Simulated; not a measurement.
The calculation used DFT PBE, scalar-relativistic, plane waves, PAW. Settings: cutoff 420 eV, Γ-centred meshes spaced at most about 0.3 Å⁻¹, and about 0.25 Å⁻¹ or finer for metals (2π included), Gaussian smearing. Collinear spin in cells that started with moments and kept them past the coarse steps, no spin elsewhere.

These are static total energies at zero pressure. All come from trial cells, and lower structures may exist.

Task: Order these relaxed structures of TiIn5 by energy, lowest first, with the energy over the lowest of them.
A.

Space group P-62m (No. 189). a = 6.040 Å, b = 6.040 Å, c = 4.676 Å, α = 90.00°, β = 90.00°, γ = 120.00°
| atom | site | symmetry | x | y | z |
| --- | --- | --- | --- | --- | --- |
| Ti | 1b | -62m | 0.0000 | 0.0000 | 0.5000 |
| In | 2d | -6.. | 0.6667 | 0.3333 | 0.5000 |
| In | 3f | m2m | 0.3052 | 0.0000 | 0.0000 |

B.

Space group P6/mmm (No. 191). a = 5.789 Å, b = 5.789 Å, c = 5.763 Å, α = 90.00°, β = 90.00°, γ = 120.00°
```
atom  site  symmetry       x       y       z
  Ti    1a     6/mmm  0.0000  0.0000  0.0000
  In    3g       mmm  0.0000  0.5000  0.5000
  In    2c      -6m2  0.3333  0.6667  0.0000
```

C.

Space group F-43m (No. 216). a = 8.474 Å, b = 8.474 Å, c = 8.474 Å, α = 90.00°, β = 90.00°, γ = 90.00°
```csv
atom,site,symmetry,x,y,z
Ti,4a,-43m,0.0000,0.0000,0.0000
In,16e,.3m,0.1252,0.3748,0.8748
In,4c,-43m,0.2500,0.2500,0.2500
```

D.

Space group I4/mmm (No. 139). a = 7.961 Å, b = 7.961 Å, c = 6.092 Å, α = 90.00°, β = 90.00°, γ = 90.00°
```tsv
atom	site	symmetry	x	y	z
Ti	2a	4/mmm	0.0000	0.0000	0.0000
In	8h	m.2m	0.7553	0.7553	0.0000
In	2b	4/mmm	0.0000	0.0000	0.5000
```

Result: A (0 meV/atom), C (138 meV/atom), D (205 meV/atom), B (289 meV/atom). Forms: A P-62m, moments up to 0.6 μB; C F-43m, moments up to 1.6 μB; D I4/mmm, no spin; B P6/mmm, moments up to 1.9 μB. Counting all near atoms (those within 1.25 times the shortest distance at each site; a plus sign parts nearer from farther groups; a slash parts the counts of unlike sites): A has Ti 6+6, In 6+6/8+4; C has Ti 16, In 6+6/16; D has Ti 4+2, In 4/6; B has Ti 6+12, In 4+4/12. Even the lowest lies +0.13 eV/atom against the elements.

Another magnetic order may lie lower. Cells relaxed within their symmetry can be saddle points. Some types were kept out of the candidates beforehand, so the set may lack a known form.

Cost: 4 of the runs behind this (PBE cell relaxation; inputs of 6 atoms) took 55 s to 3.8 min of wall time each, on one thread of Intel Xeon 6975P-C (Granite Rapids). Launch command: `dft run input.yaml --threads 1 --pin off --max-ram 2560MiB --backend cpu --events-out ev --progress --plain --runs-dir out`. The hosts were shared with other jobs. The program was a development build.
